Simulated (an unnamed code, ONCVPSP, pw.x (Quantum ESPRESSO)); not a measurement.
**From atom to crystal: ONCV potential for Si (Z = 14)**

ONCVPSP 4.0.1 input, shortened (lines: element, Z, core and valence counts, functional; n l f; lmax; l rc ep ncon nbas qcut; lloc lpopt rc5 dvloc0; l nproj debl; icmod fcfact rcfact), PBE, scalar-relativistic:

```
  Si 14.00    3    1        4      upf
    1    0    2.00
    2    0    2.00
    2    1    6.00
    3    0    2.00
    1
    0    1.75    0.00    4    7    4.10
    1    1.65    0.47    5    9    5.00
    4    5    1.15    2.00
    0    2    2.20
    1    2    3.30
    3    4.25    1.10
```

In the p channel the program set the typed energies aside and used 0.050, 3.350 Ha.

Atomic tests: cutoffs needed: 8.1 Ha and 26 Ha (the cutoffs (Ha) at which the residual kinetic energy of the hardest occupied pseudo-wave falls to 1 and 0.1 mHa per electron); ghost test: no bound ghost flagged; GHOST(+) flagged for s at 140.3 eV; largest excitation error: +95 meV (all-electron minus pseudo) for 3s1 3p3, out of 4 test configurations.

Crystal test: diamond Si in pw.x 7.5, no spin, 8³ k-points, Fermi–Dirac smearing 0.01 Ry, cutoffs 60/240 Ry. The reference is all-electron LAPW (unnamed code) with the same functional, mesh and smearing; V0 and B0 come from Birch–Murnaghan fits to the pressures at five volumes. Errors are pseudo minus all-electron; Δ is the rms difference of the E(V) curves that follow from these fits, minima aligned, over ±6 % about the mean V0. Mesh and smearing are coarse, so the numbers serve the comparison and aren't converged zero-temperature values; the lattice is a test structure that the element need not adopt.

```
V (Å³/atom)  P all-electron (GPa)  P pseudo (GPa)
     19.440                  5.01            5.40
     19.951                  2.31            2.68
     20.463                 -0.05            0.29
     20.975                 -2.12           -1.80
     21.486                 -3.93           -3.63
```

All-electron: a0 = 5.469 Å (V0 = 20.45 Å³/atom), B0 = 88.5 GPa.

Pseudopotential: mean pressure error (GPa): +0.34; a0 (Å): 5.476; a0 error (%): +0.13; B0 error (%): -0.6; Δ (meV/atom): 1.5.

Problem. At the middle volume, how do free energy and pressure move when the wave cutoff is lowered (ecutrho kept at four times it)?

Solution.

```json
{"cutoff (Ry)": "27", "shift of F (meV/atom)": "+7.6", "shift of P (GPa)": "-0.02"}
{"cutoff (Ry)": "36", "shift of F (meV/atom)": "+3.0", "shift of P (GPa)": "+0.02"}
{"cutoff (Ry)": "48", "shift of F (meV/atom)": "+2.1", "shift of P (GPa)": "+0.03"}
```

Input at the middle volume:

```
&control
  calculation='scf', prefix='x', pseudo_dir='./', outdir='./tmp', tstress=.true., disk_io='none'
/
&system
  ibrav=0, nat=2, ntyp=1, ecutwfc=60, ecutrho=240, nbnd=11,
  occupations='smearing', smearing='fd', degauss=0.01
/
&electrons
  conv_thr=1e-09, mixing_beta=0.4, electron_maxstep=70
/
ATOMIC_SPECIES
Si 1.0 Si.UPF
CELL_PARAMETERS angstrom
  0.00000000 2.73520428 2.73520428
  2.73520428 0.00000000 2.73520428
  2.73520428 2.73520428 0.00000000
ATOMIC_POSITIONS crystal
Si 0.0000 0.0000 0.0000
Si 0.2500 0.2500 0.2500
K_POINTS automatic
8 8 8 0 0 0
```

```bash
pw.x < Si.scf.in > Si.scf.out
```

Lines of the output:

```
Message from routine setup:
     using ibrav=0 with symmetry is DISCOURAGED, use correct ibrav instead
     lattice parameter (alat)  =       7.3098  a.u.
     unit-cell volume          =     276.1823 (a.u.)^3
     number of electrons       =         8.00
     number of Kohn-Sham states=           11
     kinetic-energy cutoff     =      60.0000  Ry
     charge density cutoff     =     240.0000  Ry
     scf convergence threshold =      1.0E-09
     Exchange-correlation= PBE
     number of k points=    29  Fermi-Dirac smearing, width (Ry)=  0.0100
     iteration #  1     ecut=    60.00 Ry     beta= 0.40
     total energy              =     -16.42630267 Ry
     estimated scf accuracy    <       0.34902270 Ry
     iteration #  2     ecut=    60.00 Ry     beta= 0.40
     total energy              =     -16.39804476 Ry
     estimated scf accuracy    <       0.09429968 Ry
     iteration #  3     ecut=    60.00 Ry     beta= 0.40
     total energy              =     -16.40548192 Ry
     estimated scf accuracy    <       0.00177938 Ry
     iteration #  4     ecut=    60.00 Ry     beta= 0.40
     total energy              =     -16.40560981 Ry
     estimated scf accuracy    <       0.00029768 Ry
     iteration #  5     ecut=    60.00 Ry     beta= 0.40
     total energy              =     -16.40564044 Ry
     estimated scf accuracy    <       0.00000039 Ry
     iteration #  6     ecut=    60.00 Ry     beta= 0.40
     total energy              =     -16.40564118 Ry
     estimated scf accuracy    <       0.00000030 Ry
     iteration #  7     ecut=    60.00 Ry     beta= 0.40
     total energy              =     -16.40564120 Ry
     estimated scf accuracy    <          1.6E-09 Ry
     iteration #  8     ecut=    60.00 Ry     beta= 0.40
     the Fermi energy is     6.3398 ev
!    total energy              =     -16.40564120 Ry
     estimated scf accuracy    <          4.4E-10 Ry
     smearing contrib. (-TS)   =      -0.00022016 Ry
     The total energy is F=E-TS. E is the sum of the following terms:
     one-electron contribution =       4.68307548 Ry
     hartree contribution      =       1.11442289 Ry
     xc contribution           =      -5.52806533 Ry
     ewald contribution        =     -16.67485408 Ry
     convergence has been achieved in   8 iterations
          total   stress  (Ry/bohr**3)                   (kbar)     P=        2.89
     Message from routine punch:
     Nothing written, as per user request (disk_io='none')
```

The run at the middle volume (29 k-points, 8 iterations) took about 17 s on one core of a shared host (Intel(R) Xeon(R) Processor @ 2.60GHz, 24 threads, 32 GiB, load 21).
